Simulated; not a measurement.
Level of theory: DFT PBE, scalar-relativistic, plane waves, PAW. All cells share a 420 eV cutoff and Γ-centred k meshes spaced at most about 0.3 Å⁻¹ (about 0.25 or finer for metals, 2π included). No spin polarisation in the final relaxations.

Temperature and zero-point effects are left out.

Compare these two cells of SnW2, each relaxed at this level.

A.

```
Sn W
1.0
     4.27397    0.00000    0.00000
     0.00000    4.27397    0.00000
     0.00000    0.00000    6.58489
Sn W
2 4
Direct
  0.50000 0.00000 0.32570
  0.00000 0.50000 0.67430
  0.00000 0.00000 0.00000
  0.50000 0.50000 0.00000
  0.50000 0.00000 0.76278
  0.00000 0.50000 0.23722
```

B.

```
Sn W
1.0
     0.00000    3.82929    3.82929
     3.82929    0.00000    3.82929
     3.82929    3.82929    0.00000
Sn W
2 4
Direct
  0.25000 0.25000 0.25000
  0.00000 0.00000 0.00000
  0.62500 0.12500 0.62500
  0.62500 0.62500 0.12500
  0.12500 0.62500 0.62500
  0.62500 0.62500 0.62500
```

Task: Which is lower in energy, and by how much?

Result: A is lower, by 181 meV/atom. A has the Cu2Sb type, space group P4/nmm (No. 129), 20.0 Å³/atom and no gap on its mesh; B has the cubic Laves (C15) type, space group Fd-3m (No. 227), 18.7 Å³/atom and no gap. Counting all near atoms (those within 1.25 times the shortest distance at each site; a plus sign parts nearer from farther groups; a slash parts the counts of unlike sites), A has Sn 9, W 9/4+8 and B has Sn 16, W 6+6. The lower one is the more open, so pressure narrows the difference. Even the lower one lies +0.46 eV/atom against the reference forms of the elements (uncorrected), so neither is stable at this level. In A, Sn has 9 W at 2.88–3.08 Å; W on a site of symmetry -4m2 is surrounded by 4 W at 2.65 Å, 4 W at 3.02 Å and 4 Sn at 3.03 Å; W on a site of symmetry 4mm has 4 W at 2.65 Å, 1 Sn at 2.88 Å and 4 Sn at 3.08 Å. In B, around Sn lie 12 W at 3.18 Å and 4 Sn at 3.32 Å; W has 6 W at 2.71 Å and 6 Sn at 3.18 Å. Both come from invented guesses.

Spin–orbit coupling, which can matter for W, is left out. Cells relaxed within their symmetry can be saddle points.

Of two of the runs behind this (PBE cell relaxation; inputs of 6 atoms), the shorter needed 42 s of wall time and the longer 3.6 min, on one thread of Arm Neoverse V1. Launch command: `dft run input.yaml --threads 1 --pin off --max-ram 2560MiB --backend cpu --events-out ev --progress --plain --runs-dir out`. The hosts were shared, so the times are rough. The program was a development build.
